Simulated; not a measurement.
# Two self-consistent states of Sr2ZnWO6

Aim: solve Sr2ZnWO6 (a cell made from a known one by a point change) from each of its saved states, at one geometry and mesh, and see which is lowest and how they differ.

Program: an electronic-structure code. Level of theory: DFT, PBEsol, plane waves, PAW. These are calculated values, not measurements.

## Step 1: The cell

Cell: a = 5.713 Å, b = 5.750 Å, c = 5.657 Å, α = 58.71°, β = 59.82°, γ = 58.33°. Nearest neighbours (Å) of the first eight atoms: O1: 5 O at 1.76 to 1.87, 1 Zn at 1.78; W2: 5 O at 2.14 to 2.28, 1 Zn at 2.17; O3: 1 O at 1.82, 1 W at 2.22; Zn4: 1 O at 1.78; O5: 1 O at 1.81, 1 W at 2.19; O6: 1 O at 1.76, 1 W at 2.17; O7: 1 O at 1.83, 1 W at 2.28; O8: 1 O at 1.87, 1 W at 2.14.

Structure file:

```
CELL_PARAMETERS angstrom
0.05315 3.97683 4.10176
4.04373 0.06740 4.08751
4.04048 3.95933 0.07065
ATOMIC_POSITIONS crystal
O 0.49700 0.50062 0.50533
W 0.99174 0.99367 0.00799
O 0.72426 0.28484 0.26847
Zn 0.27426 0.72317 0.27560
O 0.26965 0.72547 0.73033
O 0.72448 0.27173 0.72495
O 0.27832 0.26822 0.73409
O 0.73068 0.72886 0.26267
Sr 0.24971 0.25238 0.25212
Sr 0.75572 0.74696 0.74829
```

The cell carries a charge of +2 e on a uniform background.

The states: A, no atom with a moment over 0.3 μB (no spin polarisation); B, O1 up (collinear spin). Each run reads its own saved solution as saved_state.

## Step 2: Run from state A

input.yaml reads:

```yaml
crystal:
  lattice:
    - [0.053151, 3.976828, 4.101759]
    - [4.043726, 0.067398, 4.087511]
    - [4.040478, 3.959333, 0.070646]
  atoms:
    - { symbol: O, position: [0.496999, 0.500624, 0.50533] }
    - { symbol: W, position: [0.991738, 0.993675, 0.007988] }
    - { symbol: O, position: [0.724257, 0.284836, 0.268468] }
    - { symbol: Zn, position: [0.274255, 0.723168, 0.275599] }
    - { symbol: O, position: [0.269654, 0.725465, 0.730328] }
    - { symbol: O, position: [0.724482, 0.271731, 0.724951] }
    - { symbol: O, position: [0.278316, 0.268223, 0.734091] }
    - { symbol: O, position: [0.730676, 0.728862, 0.262675] }
    - { symbol: Sr, position: [0.24971, 0.252379, 0.252116] }
    - { symbol: Sr, position: [0.755723, 0.746965, 0.74829] }
kpoints:
  mp_grid: { grid: [4, 4, 4], shift: [0.0, 0.0, 0.5] }
magnetization:
  spin_polarized: false
scf:
  occupations: { method: fermi_dirac, width: 0.0928 }
  lower_state_search: "off"
  max_iter: 200
hamiltonian:
  pseudopotentials: { kind: paw }
  xc: pbesol
total_charge: 2
basis:
  ecutwfc: 420
  fft_grid_basis: typed
output:
  forces: true
  stress: true
  eigenvalues: true
  populations: true
  elf: true
  write_potential: true
  volumetric_format: npy
  dos:
    e_range: [-12, 8]
    de: 0.05
    projected: { site_lists: { O: [O], Sr: [Sr], W: [W], Zn: [Zn] } }
checkpoint:
  read: saved_state
```

Output (excerpt; [...] marks lines left out):

```text
Warning: checkpoint.read: basis.xc_grid differs: saved 1, current 2 (points along each axis for each point of the dense box; where the key is left out runs that use forces, runs that use the stress, dielectric runs by a finite field, finite-displacement phonons, runs of [...]
Warning: RAYON_NUM_THREADS=2 ignored (pool sized by the plan → 2); use --threads N
[...]
Pseudopotentials: kind: paw
Pseudopotential: O, paw, valence charge 6, recommended cutoff 420 eV (normal), O.paw
Pseudopotential: W, paw, valence charge 14, recommended cutoff 420 eV (normal), W.paw
Pseudopotential: Zn, paw, valence charge 12, recommended cutoff 420 eV (normal), Zn.paw
Pseudopotential: Sr, paw, valence charge 10, recommended cutoff 420 eV (normal), Sr.paw
Functional definition: PBEsol
[...]
Crystal: 10 atoms, lattice volume = 128.237 Å³
Basis set: ecut = 420 eV, 2529 PW (Γ), exchange–correlation on 80×80×80 points (8 copies of the dense FFT grid, shifted against one another)
Bands: 50, of which v1, the nominal top of the filled ones, is band 40 counted from 1 (39 counted from 0)
Symmetry: 1 space group operations
Space group: P1 (ITA 1), of the structure as read, at distance tolerance 5.0e-5 Å
k-points: 32 of 64 (time reversal used)
[...]
SCF iter   1: F=—  HF=-23898.928794 eV  |F-HF|=—  |Δ(HF+E_count)|=         —  Δρ=3.96e-3  dr2=1.64e-3  ethr=4.93e-6  ⟨swp⟩=3.1  Hψ=11125  notcnv=0
[...]
SCF iter   7: F=-23898.945000 eV  HF=-23898.945000 eV  |F-HF|=1.92e-8  |Δ(HF+E_count)|=   6.27e-8  Δρ=3.86e-6  dr2=2.91e-8  ethr=1.25e-10  ⟨swp⟩=8.0  Hψ=11110  notcnv=0
[...]
SCF converged after 7 iterations
Free energy (F): -23898.945000 eV
[...]
E sigma→0 (E₀):  -23898.877253 eV
Entropy (-TS):   -0.135495 eV (-13.550 meV/atom)
Fermi energy:    9.927995 eV
[...]
--- Forces (eV/Å), atoms counted from 1 ---
  atom   1  O      0.06766004     1.80022822    -0.48805963
  atom   2  W     -0.40038575   -10.71416400    -0.86546903
  atom   3  O     -5.06023788    -0.29806405    -0.23549670
  atom   4  Zn    -0.13047125     4.43411529     0.34234473
  atom   5  O      5.06148398    -0.07913130     0.10676868
  atom   6  O      0.09994651     5.76339897     0.23297504
  atom   7  O     -0.04006939    -0.26188770    -4.86152052
  atom   8  O      0.33517373     0.04217366     6.20740116
[...]
--- Stress (GPa, compression-positive) ---
        1.234727      -0.384824      -2.144455
       -0.384825      22.408899      -0.780738
       -2.144455      -0.780738       3.442864
  P = ⅓ Tr σ = 9.0288 GPa (90.288 kbar)
--- Band table (eV; the first three rows and the last of 32) ---
[...]
--- Löwdin populations: 10 sites ---
  site symbol       q [e]
     0      O      5.9865
     1      W     12.8722
     2      O      6.6083
     3     Zn     10.9228
     4      O      6.5908
     5      O      6.4786
     6      O      6.6295
     7      O      6.6015
     8     Sr      8.3091
     9     Sr      8.3091
  spilling = 0.008647 (of n_electrons = 80.000000)
```

Run time: 9.8 s. Hardware: 2 threads of an x86-64 CPU, shared host; peak memory 0.55 GiB.

## Step 3: State A: levels and charges

Counts of states in windows (eV from the Fermi level; tetrahedra), total and projected:

| from | to | total | O p | W d | Zn d |
| --- | --- | --- | --- | --- | --- |
| -8.0 | -7.0 | 5.94 | 0.42 | 0.05 | 5.38 |
| -7.0 | -6.0 | 6.00 | 3.72 | 0.26 | 1.65 |
| -6.0 | -5.0 | 0.00 | 0.00 | 0.00 | 0.00 |
| -5.0 | -4.0 | 2.09 | 1.09 | 0.37 | 0.02 |
| -4.0 | -3.0 | 7.97 | 5.14 | 1.74 | 0.10 |
| -3.0 | -2.0 | 7.60 | 6.26 | 0.71 | 0.06 |
| -2.0 | -1.0 | 7.72 | 6.97 | 0.31 | 0.03 |
| -1.0 | 0.0 | 2.31 | 1.68 | 0.26 | 0.01 |
| 0.0 | 1.0 | 6.60 | 3.47 | 2.34 | 0.07 |
| 1.0 | 2.0 | 3.70 | 2.15 | 1.37 | 0.01 |
| 2.0 | 3.0 | 0.00 | 0.00 | 0.00 | 0.00 |
| 3.0 | 4.0 | 1.17 | 0.13 | 0.15 | 0.00 |
| 4.0 | 5.0 | 3.98 | 0.90 | 1.09 | 0.02 |

By element, from the tables in the log (a charge is positive for electrons lost): Löwdin charges also hold the electrons that the projection spills.

| element | atoms | Löwdin charge (e) |
| --- | --- | --- |
| O | 6 | -0.63 to +0.01 |
| W | 1 | +1.13 |
| Zn | 1 | +1.08 |
| Sr | 2 | +1.69 |

Löwdin charges rest on a small set of atomic orbitals that misses 0.9 % of the electrons, so they need not add up to the cell's charge and can differ from Bader's even in sign.

## Step 4: Run from state B

input.yaml, as its differences from that of step 2:

```diff
@@ -19,3 +19,3 @@
 magnetization:
-  spin_polarized: false
+  spin_polarized: true
 scf:
```

Output (excerpt; [...] marks lines left out):

```text
Warning: checkpoint.read: basis.xc_grid differs: saved 1, current 2 (points along each axis for each point of the dense box; where the key is left out runs that use forces, runs that use the stress, dielectric runs by a finite field, finite-displacement phonons, runs of [...]
Warning: RAYON_NUM_THREADS=2 ignored (pool sized by the plan → 2); use --threads N
band count auto-derived: 52 (N_el = 80.0; filled up to band 40; 50 by the electrons, moments and atoms)
[...]
Pseudopotentials: kind: paw
Pseudopotential: O, paw, valence charge 6, recommended cutoff 420 eV (normal), O.paw
Pseudopotential: W, paw, valence charge 14, recommended cutoff 420 eV (normal), W.paw
Pseudopotential: Zn, paw, valence charge 12, recommended cutoff 420 eV (normal), Zn.paw
Pseudopotential: Sr, paw, valence charge 10, recommended cutoff 420 eV (normal), Sr.paw
Functional definition: PBEsol
[...]
Crystal: 10 atoms, lattice volume = 128.237 Å³
[...]
  atom   1  O      0.07606742     1.87945522    -0.54112143
  atom   2  W     -0.36534295   -10.69567270    -0.86243729
  atom   3  O     -5.34756749    -0.30994604    -0.25942184
  atom   4  Zn    -0.14139778     4.41916743     0.33332194
  atom   5  O      5.34958565    -0.08808725     0.12033378
  atom   6  O      0.09195070     5.76727173     0.23925264
  atom   7  O     -0.06298764    -0.33002807    -4.69631337
  atom   8  O      0.33002107     0.03622273     6.10374687
[...]
--- Stress (GPa, compression-positive) ---
        2.185103      -0.360015      -2.222685
       -0.360014      22.669731      -0.760340
       -2.222685      -0.760340       2.426788
  P = ⅓ Tr σ = 9.0939 GPa (90.939 kbar)
--- Band table (eV; the first three rows and the last of 64) ---
[...]
--- Löwdin populations: 10 sites ---
  site symbol       q [e]    m [muB]
     0      O      5.9773     0.4592
     1      W     12.8689     0.1635
     2      O      6.6134     0.0500
     3     Zn     10.9234     0.0034
     4      O      6.5959     0.0505
     5      O      6.4804     0.0169
     6      O      6.6296     0.0682
     7      O      6.6013     0.0347
     8     Sr      8.3092    -0.0006
     9     Sr      8.3092    -0.0005
  spilling = 0.008643 (of n_electrons = 80.000000)
```

Wall time 24 s (2 threads of an x86-64 CPU, shared host); peak memory 0.68 GiB.

## Step 5: State B: levels and charges

States per cell by energy window, from dos.tsv and pdos.tsv (tetrahedra; eV from the Fermi level):

| from | to | total | up | down | O p | W d | Zn d |
| --- | --- | --- | --- | --- | --- | --- | --- |
| -8.0 | -7.0 | 6.16 | 2.41 | 3.76 | 0.44 | 0.06 | 5.59 |
| -7.0 | -6.0 | 5.93 | 3.00 | 2.93 | 3.65 | 0.26 | 1.65 |
| -6.0 | -5.0 | 0.07 | 0.00 | 0.07 | 0.06 | 0.00 | 0.01 |
| -5.0 | -4.0 | 2.07 | 1.09 | 0.98 | 1.07 | 0.36 | 0.02 |
| -4.0 | -3.0 | 7.88 | 4.04 | 3.84 | 5.07 | 1.73 | 0.10 |
| -3.0 | -2.0 | 7.57 | 3.79 | 3.78 | 6.21 | 0.73 | 0.06 |
| -2.0 | -1.0 | 7.80 | 3.82 | 3.99 | 7.03 | 0.32 | 0.03 |
| -1.0 | 0.0 | 2.54 | 1.56 | 0.98 | 1.87 | 0.29 | 0.01 |
| 0.0 | 1.0 | 6.83 | 3.61 | 3.24 | 3.68 | 2.37 | 0.07 |
| 1.0 | 2.0 | 3.29 | 1.09 | 2.20 | 1.82 | 1.30 | 0.01 |
| 2.0 | 3.0 | 0.00 | 0.00 | 0.00 | 0.00 | 0.00 | 0.00 |
| 3.0 | 4.0 | 1.14 | 0.63 | 0.52 | 0.13 | 0.15 | 0.00 |
| 4.0 | 5.0 | 3.98 | 2.12 | 1.87 | 0.90 | 1.08 | 0.02 |

By element, from the tables in the log (a charge is positive for electrons lost): Löwdin charges also hold the electrons that the projection spills.

| element | atoms | Löwdin charge (e) | sphere moment, size (μB) |
| --- | --- | --- | --- |
| O | 6 | -0.63 to +0.02 | 0.01 to 0.42 |
| W | 1 | +1.13 | 0.09 |
| Zn | 1 | +1.08 | 0.01 |
| Sr | 2 | +1.69 | 0.00 |

The Löwdin projection spills 0.9 % of the electrons and depends on the orbitals chosen; where it disagrees with Bader's partition, neither is an observable.

The main site moments: O1 up.

## Step 6: Comparison

| state | free energy (meV/atom) | largest site moment (μB) | size of the net moment (μB/cell) | gap (eV) | pressure (GPa) | largest force (eV/Å) | SCF cycles |
| --- | --- | --- | --- | --- | --- | --- | --- |
| A | 2.0 | – | – | metal | – | 10.76 | 7 |
| B | 0.0 | 0.42 | 0.86 | metal | – | 10.74 | 11 |

The cell is charged, so the pressure depends on the background and is left out.

What this shows: State B wins by 2.0 meV per atom over A. The atoms are far from rest (forces to 10.8 eV/Å), so order and character hold for this geometry alone. Not all runs allow spin: where it is off, the gap in energy is mostly the cost of forbidding moments, not two ends of one search.

Keep in mind: the k mesh is coarse for a cell without a gap; atoms or cell far from equilibrium; charged cell with a uniform background.
